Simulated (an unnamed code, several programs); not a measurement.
AlGa₃N₄ as one 8-atom ordering (Pm-3m) on the rocksalt lattice, relaxed with PBE in the unnamed code (plane waves, PAW): space group Pm-3m (No. 221), cubic; a = 4.223 Å in the conventional setting, 9.41 Å³ an atom. Al has 6 N at 2.11 Å; N has 6 Ga at 2.11 Å; Ga has 6 N at 2.11 Å; N has 2 Al at 2.11 Å and 4 Ga at 2.11 Å. The cell was then scaled with its shape and fractional coordinates held. Note: simulated data, non-magnetic, for a generated structure that need not be the stable one.

```csv
V (Å³/atom),E (meV/atom)
8.849,26.24
9.414,0.00
9.696,5.49
9.979,20.91
```

**Question.** Pass a cubic E = c₀ + c₁u + c₂u² + c₃u³, with u = V − 9.484 Å³, through these points.

**Answer.** c₀ = 0.34, c₁ = +9.890, c₂ = 70.908, c₃ = -14.0133 (meV and Å³).

**Question.** Where is the minimum, and what bulk modulus follows?

**Answer.** dE/du = 0 at u = -0.068, so V₀ = 9.42 Å³. B = V₀ d²E/dV² = 9.42 × (2c₂ + 6c₃u) = 9.42 × 147.563 = 1389 meV/Å³, and 1 meV/Å³ is 0.16022 GPa: 223 GPa. A third-order Birch-Murnaghan fit to all five points gives 9.41 Å³ and 221 GPa.

**Question.** Predict the energy and the pressure at the withheld volume, 9.131 Å³.

**Answer.** With u = -0.353: E ≈ 6.30 meV and P = −dE/dV ≈ +7.28 GPa. The run gives 6.20 meV and, from its stress, +7.23 GPa.

Cost: 5 of the runs behind this (PBE single point; inputs of 8 atoms) needed 1.7 to 2 s of wall time each (median 1.9 s), on 2 threads of Arm Neoverse V2. Launch command: `dft run input.yaml --threads 2 --pin off --max-ram 3686MiB --backend cpu --events-out ev --progress --plain --runs-dir out`. The hosts were shared with other jobs. The unnamed code was a development build.
